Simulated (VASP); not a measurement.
# BaZrO3 (Pm-3m) in VASP: a series of runs, part 2 of 2

VASP 6.6.1.

### 3 Relaxation of cell and atoms, PBE

This run uses another cell than the first one, of 14.82 Å³/atom, 0.981 times its volume.

Input file INCAR:

```
SYSTEM = BaZrO3
  PREC = Accurate
  ENCUT = 600
  EDIFF = 1E-6
  ISMEAR = 0
  SIGMA = 0.02
  LREAL = .False.
  LASPH = .True.
  NELM = 100
  ALGO = Normal
  ISIF = 3
  LWAVE = .False.
  LCHARG = .False.
  GGA = PE
  IBRION = 2
  NSW = 100
  EDIFFG = -0.002
```

Input file KPOINTS:

```
Automatic mesh
0
Gamma
  6 6 6
  0 0 0
```

Input file POSCAR:

```
BaZrO3
1.0
    4.2000000000      0.0000000000      0.0000000000
    0.0000000000      4.2000000000      0.0000000000
    0.0000000000      0.0000000000      4.2000000000
Ba Zr O
1 1 3
Direct
    0.0000000000      0.0000000000      0.0000000000
    0.5000000000      0.5000000000      0.5000000000
    0.5000000000      0.5000000000      0.0000000000
    0.0000000000      0.5000000000      0.5000000000
    0.5000000000      0.0000000000      0.5000000000
```

Potentials or basis: VASP PAW PBE potentials, release 64 (Ba_sv, Zr_sv, O).

The run is started by

```bash
$ cat potpaw_PBE.64/Ba_sv/POTCAR potpaw_PBE.64/Zr_sv/POTCAR potpaw_PBE.64/O/POTCAR > POTCAR
$ mpirun -np 1 vasp_std > vasp.out
```

OUTCAR:

```text
SYSTEM = BaZrO3
   PREC = Accurate
   ENCUT = 600
   EDIFF = 1E-6
   ISMEAR = 0
   LREAL = .False.
   LASPH = .True.
   NELM = 100
   ISIF = 3
   GGA = PE
   IBRION = 2
   NSW = 100
   EDIFFG = -0.002

 ion  position               nearest neighbor table
   1  0.000  0.000  0.000-   3 2.97   4 2.97   5 2.97   4 2.97   5 2.97   3 2.97   4 2.97   4 2.97
                             3 2.97   5 2.97   5 2.97   3 2.97   2 3.64   2 3.64   2 3.64   2 3.64
   2  0.500  0.500  0.500-   3 2.10   4 2.10   5 2.10   3 2.10   5 2.10   4 2.10   1 3.64   1 3.64
                             1 3.64   1 3.64   1 3.64   1 3.64   1 3.64   1 3.64
   3  0.500  0.500  0.000-   2 2.10   2 2.10   1 2.97   1 2.97   1 2.97   1 2.97
   4  0.000  0.500  0.500-   2 2.10   2 2.10   1 2.97   1 2.97   1 2.97   1 2.97
   5  0.500  0.000  0.500-   2 2.10   2 2.10   1 2.97   1 2.97   1 2.97   1 2.97

  LATTYP: Found a simple cubic cell.
 ALAT       =     4.2000000000

  Lattice vectors:

 A1 = (   4.2000000000,   0.0000000000,   0.0000000000)
 A2 = (   0.0000000000,   4.2000000000,   0.0000000000)
 A3 = (   0.0000000000,   0.0000000000,   4.2000000000)

Analysis of symmetry for initial positions (statically):
=====================================================================
 Subroutine PRICEL returns:
 Original cell was already a primitive cell.

 Routine SETGRP: Setting up the symmetry group for a
 simple cubic supercell.

 Subroutine GETGRP returns: Found 48 space group operations
 (whereof 48 operations were pure point group operations)
 out of a pool of 48 trial point group operations.

The static configuration has the point symmetry O_h .

Analysis of symmetry for dynamics (positions and initial velocities):
=====================================================================
 Subroutine PRICEL returns:
 Original cell was already a primitive cell.

 Routine SETGRP: Setting up the symmetry group for a
 simple cubic supercell.

 Subroutine GETGRP returns: Found 48 space group operations
 (whereof 48 operations were pure point group operations)
 out of a pool of 48 trial point group operations.

The dynamic configuration has the point symmetry O_h .

 Subroutine INISYM returns: Found 48 space group operations
 (whereof 48 operations are pure point group operations),
 and found     1 'primitive' translations

----------------------------------------------------------------------------------------

                                     Primitive cell

  volume of cell :      74.0880

  direct lattice vectors                    reciprocal lattice vectors
     4.200000000  0.000000000  0.000000000     0.238095238  0.000000000  0.000000000
     0.000000000  4.200000000  0.000000000     0.000000000  0.238095238  0.000000000
     0.000000000  0.000000000  4.200000000     0.000000000  0.000000000  0.238095238

  length of vectors
     4.200000000  4.200000000  4.200000000     0.238095238  0.238095238  0.238095238

  position of ions in fractional coordinates (direct lattice)
     0.000000000  0.000000000  0.000000000
     0.500000000  0.500000000  0.500000000
     0.500000000  0.500000000  0.000000000
     0.000000000  0.500000000  0.500000000
     0.500000000  0.000000000  0.500000000

  ion indices of the primitive-cell ions
   primitive index   ion index
                 1           1
                 2           2
                 3           3
                 4           4
                 5           5

----------------------------------------------------------------------------------------

 KPOINTS: Automatic mesh

Automatic generation of k-mesh.
 Grid dimensions read from file:
 generate k-points for:    6    6    6

 Generating k-lattice:

  Cartesian coordinates                     Fractional coordinates (reciprocal lattice)
     0.039682540  0.000000000  0.000000000     0.166666667  0.000000000  0.000000000
     0.000000000  0.039682540  0.000000000     0.000000000  0.166666667  0.000000000
     0.000000000  0.000000000  0.039682540     0.000000000  0.000000000  0.166666667

  Length of vectors
     0.039682540  0.039682540  0.039682540

  Shift w.r.t. Gamma in fractional coordinates (k-lattice)
     0.000000000  0.000000000  0.000000000

 Subroutine IBZKPT returns following result:
 ===========================================

 Found     20 irreducible k-points:

 Following reciprocal coordinates:
            Coordinates               Weight
  0.000000  0.000000  0.000000      1.000000
  0.166667  0.000000  0.000000      6.000000
  0.333333  0.000000  0.000000      6.000000
  0.500000  0.000000  0.000000      3.000000
  0.166667  0.166667  0.000000     12.000000
  0.333333  0.166667  0.000000     24.000000
[... 12 lines left out ...]
  0.500000  0.500000  0.333333      6.000000
  0.500000  0.500000  0.500000      1.000000
   k-points           NKPTS =     20   k-points in BZ     NKDIM =     20   number of bands    NBANDS=     24
   number of dos      NEDOS =    301   number of ions     NIONS =      5
   total plane-waves  NPLWV =  46656
   dimension x,y,z NGX =    36 NGY =   36 NGZ =   36
   dimension x,y,z NGXF=    72 NGYF=   72 NGZF=   72
   ions per type =               1   1   3
   NGX,Y,Z   is equivalent  to a cutoff of  14.25, 14.25, 14.25 a.u.
   NGXF,Y,Z  is equivalent  to a cutoff of  28.50, 28.50, 28.50 a.u.
 SYSTEM =  BaZrO3
   PREC   = accura    normal or accurate (medium, high low for compatibility)
   ISTART =      0    job   : 0-new  1-cont  2-samecut
   ICHARG =      2    charge: 1-file 2-atom 10-const
   ISPIN  =      1    spin polarized calculation?
   LNONCOLLINEAR =      F non collinear calculations
   LSORBIT =      F    spin-orbit coupling
   LASPH  =      T    aspherical Exc in radial PAW
   ENCUT  =  600.0 eV  44.10 Ry    6.64 a.u.   8.39  8.39  8.39*2*pi/ulx,y,z
   NELM   =    100;   NELMIN=  2; NELMDL= -5     # of ELM steps
   EDIFF  = 0.1E-05   stopping-criterion for ELM
   LREAL  =      F    real-space projection
   EDIFFG = -.2E-02   stopping-criterion for IOM
   NSW    =    100    number of steps for IOM
   IBRION =      2    ionic relax: 0-MD 1-quasi-New 2-CG
   NFREE  =      1    steps in history (QN), initial steepest desc. (CG)
   ISIF   =      3    stress and relaxation
   ISYM   =      2    0-nonsym 1-usesym 2-fastsym
   POTIM  = 0.5000    time-step for ionic-motion
   TEBEG  =    0.0;   TEEND  =   0.0 temperature during run
   PSTRESS=    0.0 pullay stress
   NELECT =      40.0000    total number of electrons
   NUPDOWN=      -1.0000    fix difference up-down
   EMIN   =  10.00;   EMAX   =-10.00  energy-range for DOS
   EFERMI =   0.00;   METHOD = LEGACY
   ISMEAR =     0;   SIGMA  =   0.02  broadening in eV -4-tet -1-fermi 0-gaus
   EFERMI_NEDOS =   21; number of points for ismear=-14 and -15
   IALGO  =     38    algorithm
   IMIX   =      4    mixing-type and parameters
     AMIX     =   0.40;   BMIX     =  1.00
     AMIX_MAG =   1.60;   BMIX_MAG =  1.00
  volume/ion in A,a.u.               =      14.82        99.99
  Fermi-wavevector in a.u.,A,eV,Ry     =   1.333047  2.519094 24.177756  1.777015
  Thomas-Fermi vector in A             =   2.461935
   LORBIT       =      0    0 simple, 1 ext, 2 COOP (PROOUT), +10 PAW based schemes
   GGA     = PE    functional components
   LHFCALC =     F    Hartree Fock is set to
   AEXX    =    0.0000 exact exchange contribution
   IVDW    =     0    specifies the selected vdW correction
   LEPSILON=     F    determine dielectric tensor
   LRPA    =     F    only Hartree local field effects (RPA)
 conjugate gradient relaxation of ions
 non-spin polarized calculation
 Gauss-broadening in eV      SIGMA  =   0.02
  energy-cutoff  :      600.00
  volume of cell :       74.09
 maximum number of plane-waves:      2517
 NGX is ok and might be reduce to    36
   NGX = 17   NGY = 17   NGZ = 17

--------------------------------------- Ionic step        1  -------------------------------------------

 number of electron      40.0000013 magnetization

 Free energy of the ion-electron system (eV)
  ---------------------------------------------------
  ext. energy  EPLUGINS =         0.00000000
  ---------------------------------------------------
  free energy    TOTEN  =       -41.70726720 eV

  energy without entropy =      -41.70726720  energy(sigma->0) =      -41.70726720

------------------------ aborting loop because EDIFF is reached ----------------------------------------

  FORCE on cell =-STRESS in cart. coord.  units (eV):
  Direction    XX          YY          ZZ          XY          YZ          ZX
  --------------------------------------------------------------------------------------
  -------------------------------------------------------------------------------------
  Total        1.7977803      1.7977803      1.7977803     -0.0000000      0.0000000     -0.0000000
  in kB       38.8775888     38.8775888     38.8775888     -0.0000000      0.0000000     -0.0000000
  external PRESSURE =      38.8775888 kB  Pullay stress =       0.0000000 kB
[... 63 lines left out ...]
  energy  without entropy=      -41.7043189226  energy(sigma->0) =      -41.70431892

--------------------------------------- Ionic step        3  -------------------------------------------

 number of electron      40.0000023 magnetization

 Free energy of the ion-electron system (eV)
  ---------------------------------------------------
  ext. energy  EPLUGINS =         0.00000000
  ---------------------------------------------------
  free energy    TOTEN  =       -41.72928332 eV

  energy without entropy =      -41.72928332  energy(sigma->0) =      -41.72928332

 E-fermi :   3.8009     XC(G=0): -10.6149

 val. band max:        3.5687638111   @ k =   0.5000   0.5000   0.5000
 cond. band min:       6.6900748132   @ k =   0.0000   0.0000   0.0000
 fundamental gap:      3.1213110021
 Fermi energy:         3.8008690068

 k-point     1 :       0.0000    0.0000    0.0000
  band No.  band energies     occupation
      1     -43.6438      2.00000
      2     -21.8417      2.00000
      3     -21.7641      2.00000
      4     -21.7641      2.00000
      5     -21.7641      2.00000
      6     -12.7481      2.00000
[... 561 lines left out ...]
  FREE ENERGIE OF THE ION-ELECTRON SYSTEM (eV)
  ---------------------------------------------------
  free  energy   TOTEN  =       -41.7292833206 eV

  energy  without entropy=      -41.7292833206  energy(sigma->0) =      -41.72928332

 reached required accuracy - stopping structural energy minimisation
```

OSZICAR:

```text
N       E                     dE             d eps       ncg     rms          rms(c)
DAV:   1     0.358681252635E+03    0.35868E+03   -0.24128E+04   960   0.182E+03
DAV:   2    -0.268475939827E+02   -0.38553E+03   -0.38047E+03  1200   0.416E+02
DAV:   3    -0.487717883650E+02   -0.21924E+02   -0.21901E+02  1616   0.986E+01
[... 27 lines left out ...]
DAV:   4    -0.417275768797E+02    0.19059E-02   -0.26509E-02  1568   0.870E-01    0.328E-01
DAV:   5    -0.417285339996E+02   -0.95712E-03   -0.10907E-03  1376   0.206E-01    0.165E-01
DAV:   6    -0.417292274773E+02   -0.69348E-03   -0.16583E-03  1512   0.216E-01    0.359E-02
DAV:   7    -0.417292774626E+02   -0.49985E-04   -0.13765E-04  1320   0.666E-02    0.150E-02
DAV:   8    -0.417292831312E+02   -0.56685E-05   -0.36578E-05  1112   0.382E-02    0.441E-03
DAV:   9    -0.417292833206E+02   -0.18948E-06   -0.16805E-06   848   0.871E-03
   3 F= -.41729283E+02 E0= -.41729283E+02  d E =-.220161E-01
```

CONTCAR:

```text
BaZrO3
   1.00000000000000
     4.2349530859511093    0.0000000000000000   -0.0000000000000000
    -0.0000000000000000    4.2349530859511093   -0.0000000000000000
    -0.0000000000000000    0.0000000000000000    4.2349530859511093
  Ba              Zr              O
     1     1     3
Direct
     0.0000000000000000    0.0000000000000000    0.0000000000000000
     0.5000000000000000    0.5000000000000000    0.5000000000000000
     0.5000000000000000    0.5000000000000000    0.0000000000000000
     0.0000000000000000    0.5000000000000000    0.5000000000000000
     0.5000000000000000    0.0000000000000000    0.5000000000000000

  0.00000000E+00  0.00000000E+00  0.00000000E+00
  0.00000000E+00  0.00000000E+00  0.00000000E+00
  0.00000000E+00  0.00000000E+00  0.00000000E+00
  0.00000000E+00  0.00000000E+00  0.00000000E+00
  0.00000000E+00  0.00000000E+00  0.00000000E+00
```

It took 78 s on 1 thread of Intel Xeon Platinum 8488C (Sapphire Rapids), shared host; peak memory 0.24 GiB.

What came out:

```yaml
Free_energy: -41.7293 eV
Relaxed_volume: 15.19 Å³/atom
Relaxed_cell: a = 4.235 Å, b = 4.235 Å, c = 4.235 Å, α = 90.00°, β = 90.00°, γ = 90.00°
Space_group_after_relaxing_to_0.05_Å: Pm-3m (No. 221)
Energy_gained_by_relaxing: 4.4 meV/atom
Ionic_steps: 3
Pressure_after_relaxing: 0.0 GPa
Band_gap_on_the_k_mesh: 3.12 eV, indirect (least direct gap 3.38 eV)
```

Step by step:
```tsv
step	energy change (eV)	largest force (eV/Å)	pressure (GPa)	volume (Å³)
1	0.0000	0.0000	3.89	74.09
2	0.0029	0.0000	-3.78	78.01
3	-0.0220	0.0000	-0.01	75.95
```

Final structure:
```cif
data_structure
_symmetry_space_group_name_H-M 'P 1'
_symmetry_Int_Tables_number 1
_cell_length_a 4.2350
_cell_length_b 4.2350
_cell_length_c 4.2350
_cell_angle_alpha 90.000
_cell_angle_beta 90.000
_cell_angle_gamma 90.000
_cell_volume 75.95
loop_
_atom_site_label
_atom_site_type_symbol
_atom_site_fract_x
_atom_site_fract_y
_atom_site_fract_z
_atom_site_occupancy
Ba1 Ba 0.00000 0.00000 0.00000 1
Zr1 Zr 0.50000 0.50000 0.50000 1
O1 O 0.50000 0.50000 0.00000 1
O2 O 0.00000 0.50000 0.50000 1
O3 O 0.50000 0.00000 0.50000 1
```

Levels at points of the mesh, in eV from the valence-band top:
```csv
k point,band 16,band 17,band 18,band 19,band 20,band 21,band 22,band 23,band 24
"(0.00, 0.00, 0.00)",-0.94,-0.94,-0.26,-0.26,-0.26,3.12,3.12,3.12,4.61
"(0.50, 0.00, 0.00)",-1.69,-1.69,-1.60,-0.50,-0.50,3.54,5.51,5.51,6.32
"(0.50, 0.50, 0.00)",-2.31,-0.93,-0.93,-0.86,-0.07,5.48,5.48,6.27,6.31
"(0.50, 0.50, 0.50)",-2.52,-2.52,0.00,0.00,0.00,5.86,5.86,5.86,6.73
```

Caveat: spin-orbit coupling is left out, which moves the levels of the heavy elements. A k mesh can miss the band edges.

### 4 Single point, PBE

This run uses another cell than the first one, of 14.82 Å³/atom, 0.981 times its volume.

Input file INCAR:

```
SYSTEM = BaZrO3
PREC = Accurate ; ENCUT = 520
EDIFF = 1E-6 ; ISMEAR = 0
SIGMA = 0.1 ; LREAL = .False.
LASPH = .True. ; NELM = 100
ALGO = Normal ; ISIF = 2
LWAVE = .False. ; LCHARG = .False.
GGA = PE ; NBANDS = 28
```

Input file KPOINTS:

```
Automatic mesh
0
Gamma
  4 4 4
  0 0 0
```

POSCAR is that of step 3.

The run is started by

```bash
$ cat potpaw_PBE.64/Ba_sv/POTCAR potpaw_PBE.64/Zr_sv/POTCAR potpaw_PBE.64/O/POTCAR > POTCAR
$ mpirun -np 1 vasp_std > vasp.out
```

It took 16 s on 1 thread of Intel Xeon Platinum 8488C (Sapphire Rapids), shared host; peak memory 0.18 GiB.

It converged, with:

* Free energy: -41.6896 eV
* Pressure: 4.1 GPa
* Band gap on the k mesh: 3.17 eV, indirect (least direct gap 3.40 eV)

Levels at points of the mesh, in eV from the valence-band top:
| k point | band 16 | band 17 | band 18 | band 19 | band 20 | band 21 | band 22 | band 23 | band 24 | band 25 |
| --- | --- | --- | --- | --- | --- | --- | --- | --- | --- | --- |
| (0.00, 0.00, 0.00) | -0.98 | -0.98 | -0.23 | -0.23 | -0.23 | 3.17 | 3.17 | 3.17 | 4.64 | 4.64 |
| (0.50, 0.00, 0.00) | -1.72 | -1.72 | -1.66 | -0.46 | -0.46 | 3.61 | 5.66 | 5.66 | 6.41 | 6.65 |
| (0.50, 0.50, 0.00) | -2.38 | -0.93 | -0.93 | -0.80 | -0.08 | 5.63 | 5.63 | 6.42 | 6.46 | 7.64 |
| (0.50, 0.50, 0.50) | -2.54 | -2.54 | 0.00 | 0.00 | 0.00 | 5.95 | 5.95 | 5.95 | 6.94 | 6.94 |

Caveat: spin-orbit coupling is left out, which moves the levels of the heavy elements. As with any semilocal functional, this PBE gap is likely too small.

### 5 The runs side by side

```csv
task,cell,k mesh,cutoff (eV),smearing,gap on the mesh (eV),pressure (GPa)
single point,"Pm-3m, 15.11 Å³/atom",6 × 6 × 6,520,gaussian 0.02 eV,3.13,0.9
relaxation of cell and atoms,relaxed,6 × 6 × 6,600,gaussian 0.02 eV,3.12,0.0
single point,"Pm-3m, 14.82 Å³/atom",4 × 4 × 4,520,gaussian 0.1 eV,3.17,4.1
```

Alike in all rows: level PBE; potentials or basis VASP PAW PBE potentials, release 64 (Ba_sv, Zr_sv, O); no spin polarisation.

Caveats: spin-orbit coupling is left out, which moves the levels of the heavy elements.

Absolute energies hang on the potentials; compare differences alone.
